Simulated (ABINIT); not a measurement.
Here is an ABINIT 10.8.3 (patched build) calculation.

Contents of run.abi:

```
# Pseudopotentials
pp_dirpath "./"
pseudos "Ti.upf, O.upf"

# Structure
acell 3*1.0
rprim
     0.0000000000     4.6662849025     4.6662849025
     4.6662849025     0.0000000000     4.6662849025
     4.6662849025     4.6662849025     0.0000000000
ntypat 2
znucl 22 8
natom 2
typat 1 2
xred
     0.0000000000     0.0000000000     0.0000000000
     0.2500000000     0.2500000000     0.2500000000

# Plane-wave basis
ecut 1142.878222 eV

# k points
kptopt 1
ngkpt 7 7 7
nshiftk 1
shiftk 0.0 0.0 0.0

# Exchange and correlation
ixc 7

# Bands and occupations
nband 13
occopt 3
tsmear 0.00183747

# SCF cycle
nstep 100
tolvrs 1.0e-10

# Output
iomode 3
prtwf 0
prteig 0
prtebands 0
prtden 1
prtvha 1
prtvclmb 1
prtpot 1
prtelf 1
```

Potentials or basis: PseudoDojo NC SR LDA v0.4 stringent.

Launch:

```bash
$ abinit run.abi > log 2>&1
```

Problem. What does it give for the pressure?

Solution. -29.9 GPa.

Problem. Estimate the band gap on the k mesh.

Solution. None (metal or under the smearing width).

Caveat: the pressure on the cell as given is tens of GPa; semilocal functionals often make such compounds metallic where correlation or magnetic order opens a gap, which also shifts bond lengths.

The LDA single point behind this (2 atoms in its input) took 28 s (wall time) on one thread of Arm Neoverse V2. The host was shared with other jobs.
